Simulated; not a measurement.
Method: DFT PBE, scalar-relativistic, plane waves, PAW. Settings: cutoff 420 eV, Γ-centred meshes spaced at most about 0.3 Å⁻¹, and about 0.25 Å⁻¹ or finer for metals (2π included), Gaussian smearing. Spin is collinear.

Temperature and zero-point effects are left out.

Two forms of ZnAuC6N6 were relaxed alike.

1. (parallel moments up to 0.5 μB)

```
CELL_PARAMETERS angstrom
0.00000 5.46999 5.46999
5.46999 0.00000 5.46999
5.46999 5.46999 0.00000
ATOMIC_POSITIONS crystal
Zn 0.00000 0.00000 0.00000
C 0.80002 0.19998 0.19998
C 0.19998 0.80002 0.19998
C 0.19998 0.19998 0.80002
C 0.19998 0.80002 0.80002
C 0.80002 0.19998 0.80002
C 0.80002 0.80002 0.19998
Au 0.50000 0.50000 0.50000
N 0.69321 0.30679 0.30679
N 0.30679 0.69321 0.30679
N 0.30679 0.30679 0.69321
N 0.30679 0.69321 0.69321
N 0.69321 0.30679 0.69321
N 0.69321 0.69321 0.30679
```

2. (parallel moments up to 0.4 μB)

```
CELL_PARAMETERS angstrom
0.00000 5.43168 5.43168
5.43168 0.00000 5.43168
5.43168 5.43168 0.00000
ATOMIC_POSITIONS crystal
Zn 0.50000 0.50000 0.50000
C 0.80436 0.19564 0.19564
C 0.19564 0.80436 0.19564
C 0.19564 0.19564 0.80436
C 0.19564 0.80436 0.80436
C 0.80436 0.19564 0.80436
C 0.80436 0.80436 0.19564
Au 0.00000 0.00000 0.00000
N 0.69753 0.30247 0.30247
N 0.30247 0.69753 0.30247
N 0.30247 0.30247 0.69753
N 0.30247 0.69753 0.69753
N 0.69753 0.30247 0.69753
N 0.69753 0.69753 0.30247
```

Task: Which placement of the atoms is lower in energy, and by how much?

Result: Cell 2 is lower, by 231 meV/atom. The two share one framework of sites and differ in which element sits where. Cell 1 has space group Fm-3m (No. 225), 23.4 Å³/atom and no gap on its mesh; cell 2 has space group Fm-3m (No. 225), 22.9 Å³/atom and no gap. The shortest distance is 1.17 Å (C–N) in cell 1 and 1.16 Å (C–N) in cell 2. Even the lower one lies +0.67 eV/atom against the reference forms of the elements (uncorrected), so neither is stable at this level. In cell 1, around Zn lie 6 C at 2.19 Å; C is surrounded by 1 N at 1.17 Å and 1 Zn at 2.19 Å; Au has 6 N at 2.11 Å; N is surrounded by 1 C at 1.17 Å and 1 Au at 2.11 Å. In cell 2, Zn is surrounded by 6 N at 2.15 Å; around C lie 1 N at 1.16 Å and 1 Au at 2.13 Å; Au has 6 C at 2.13 Å; around N lie 1 C at 1.16 Å and 1 Zn at 2.15 Å. Both come from invented guesses.

Spin–orbit coupling, which can matter for Au, is left out. The magnetic state reached may not be the lowest. Cells relaxed within their symmetry can be saddle points.
